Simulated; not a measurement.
Theory: DFT PBE, scalar-relativistic, plane waves, PAW, and for the lanthanide a 4f-in-core norm-conserving potential. Settings: cutoff 690 eV, Γ-centred meshes spaced at most about 0.3 Å⁻¹ (2π included), Gaussian smearing. No spin polarisation.

Each guess is relaxed in cell and atoms at zero pressure, on a coarse mesh first where it starts far from rest and then on a converged one. The steps can't lower the symmetry of the start, but it can rise. Energies are static (0 K, no zero-point motion).

Two unrelaxed guesses for CsSmF4:

Guess 1.

```cif
data_structure
_symmetry_space_group_name_H-M 'P4/mmm'
_symmetry_Int_Tables_number 123
_cell_length_a 4.8583
_cell_length_b 4.8583
_cell_length_c 5.7556
_cell_angle_alpha 90.000
_cell_angle_beta 90.000
_cell_angle_gamma 90.000
_cell_volume 135.85
loop_
_atom_site_label
_atom_site_type_symbol
_atom_site_symmetry_multiplicity
_atom_site_Wyckoff_symbol
_atom_site_fract_x
_atom_site_fract_y
_atom_site_fract_z
_atom_site_occupancy
Cs1 Cs 1 a 0.00000 0.00000 0.00000 1
Sm1 Sm 1 c 0.50000 0.50000 0.00000 1
F1 F 4 o 0.87858 0.50000 0.50000 1
```

Guess 2.

```cif
data_structure
_symmetry_space_group_name_H-M 'F-43m'
_symmetry_Int_Tables_number 216
_cell_length_a 7.7658
_cell_length_b 7.7658
_cell_length_c 7.7658
_cell_angle_alpha 90.000
_cell_angle_beta 90.000
_cell_angle_gamma 90.000
_cell_volume 468.34
loop_
_atom_site_label
_atom_site_type_symbol
_atom_site_symmetry_multiplicity
_atom_site_Wyckoff_symbol
_atom_site_fract_x
_atom_site_fract_y
_atom_site_fract_z
_atom_site_occupancy
Cs1 Cs 4 d 0.25000 0.25000 0.75000 1
Sm1 Sm 4 a 0.00000 0.00000 0.00000 1
F1 F 16 e 0.87426 0.37426 0.87426 1
```

**Question.** Do they relax into the same structure? If not, which is lower?

**Answer.** No. Guess 1 ends lower, by 1.24 eV/atom. Guess 1: P4/mmm at 22.6 Å³/atom → P4/mmm at 20.6 Å³/atom; Guess 2: F-43m at 19.5 Å³/atom → F-43m at 14.7 Å³/atom. Counting F atoms around Cs and Sm (those within 1.25 times the shortest such distance or 1.15 times the sum of covalent radii, 1.27 where that leaves under three; the shortest distance is added where it exceeds 1.18 times the sum of covalent radii), the end of guess 1 has Cs 16 from 3.7 Å, Sm 8 and the end of guess 2 has Cs 12, Sm 12. End of guess 1. Conventional cell: a = 6.147 Å, c = 3.270 Å. Cs is surrounded by 2 Cs at 3.27 Å, 16 F at 3.73 Å and 4 Sm at 4.35 Å; around Sm lie 8 F at 2.38 Å, 2 Sm at 3.27 Å and 4 Cs at 4.35 Å; F has 2 Sm at 2.38 Å, 2 F at 2.45 Å, 1 F at 2.68 Å, 2 F at 3.27 Å, 1 F at 3.47 Å and 4 Cs at 3.73 Å. End of guess 2. Conventional cell: a = 7.066 Å. Around Cs lie 12 F at 2.93 Å and 4 Sm at 3.06 Å; Sm has 12 F at 2.93 Å and 4 Cs at 3.06 Å; F has 6 F at 2.47–2.53 Å, 3 Sm at 2.93 Å and 3 Cs at 2.93 Å.

Ends held by symmetry can be saddle points. Neither end is the lowest form computed: that has space group P4/mmm (No. 123) and lies 0.36 eV/atom below the better end.

Some types were kept out of the candidates beforehand, so the set may lack a known form.

The lanthanide is trivalent by construction, without f bands, f moments or other valences.
